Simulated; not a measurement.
Computed with an electronic-structure code, DFT PBE, scalar-relativistic, plane waves, PAW. Settings: cutoff 420 eV, Γ-centred meshes spaced at most about 0.3 Å⁻¹, and about 0.25 Å⁻¹ or finer for metals (2π included), Gaussian smearing. No spin polarisation.

Temperature and zero-point effects are left out.

Compare these two cells of Zn4SiN, each relaxed at this level.

A.

```
CELL_PARAMETERS angstrom
4.39878 0.00000 0.00000
-2.19939 3.80945 0.00000
0.00000 0.00000 5.17982
ATOMIC_POSITIONS crystal
Zn 0.33333 0.66667 0.75372
Zn 0.33333 0.66667 0.24628
Zn 0.66667 0.33333 0.75372
Zn 0.66667 0.33333 0.24628
Si 0.00000 0.00000 0.50000
N 0.00000 0.00000 0.00000
```

B.

```
CELL_PARAMETERS angstrom
4.20534 0.00000 0.00000
-2.10267 3.64193 0.00000
0.00000 0.00000 8.36668
ATOMIC_POSITIONS crystal
Zn 0.33333 0.66667 0.00000
Zn 0.66667 0.33333 0.00000
Zn 0.00000 0.00000 0.23191
Zn 0.00000 0.00000 0.76809
Si 0.00000 0.00000 0.50000
N 0.00000 0.00000 0.00000
```

Task: Which would you expect to be lower, and how large is the difference?

Result: A is lower, by 50 meV/atom. A has space group P6/mmm (No. 191), 14.5 Å³/atom and no gap on its mesh; B has space group P6/mmm (No. 191), 21.4 Å³/atom and no gap. Counting Si or Zn atoms around N (for each partner element, those within 1.25 times its shortest distance or 1.15 times the sum of covalent radii, where it is the nearest in units of that sum or under 1.3; the shortest distance is added where it is long for a bond), A has N 2 from 2.6 Å and B has N 2. The denser one is the lower, and pressure would at first widen the difference. Even the lower one lies +0.85 eV/atom against the reference forms of the elements (uncorrected), so neither is stable at this level. In A, around Zn lie 5 Zn at 2.54–2.63 Å, 3 N at 2.84 Å and 3 Si at 2.86 Å; Si has 2 N at 2.59 Å and 12 Zn at 2.86 Å; N has 2 Si at 2.59 Å and 12 Zn at 2.84 Å (long contacts). In B, around Zn on a site of symmetry -6m2 lie 3 N at 2.43 Å, 3 Zn at 2.43 Å and 6 Zn at 3.11 Å; around Si lie 2 Zn at 2.24 Å; around N lie 2 Zn at 1.94 Å and 6 Zn at 2.43 Å; 1 more site not described. Both come from invented guesses. The lowest form computed isn't among them: it has space group P4/mmm (No. 123), 14.9 Å³/atom and lies 0.47 eV/atom below the best shown.

Cells relaxed within their symmetry can be saddle points. Some types were kept out of the candidates beforehand, so the set may lack a known form.
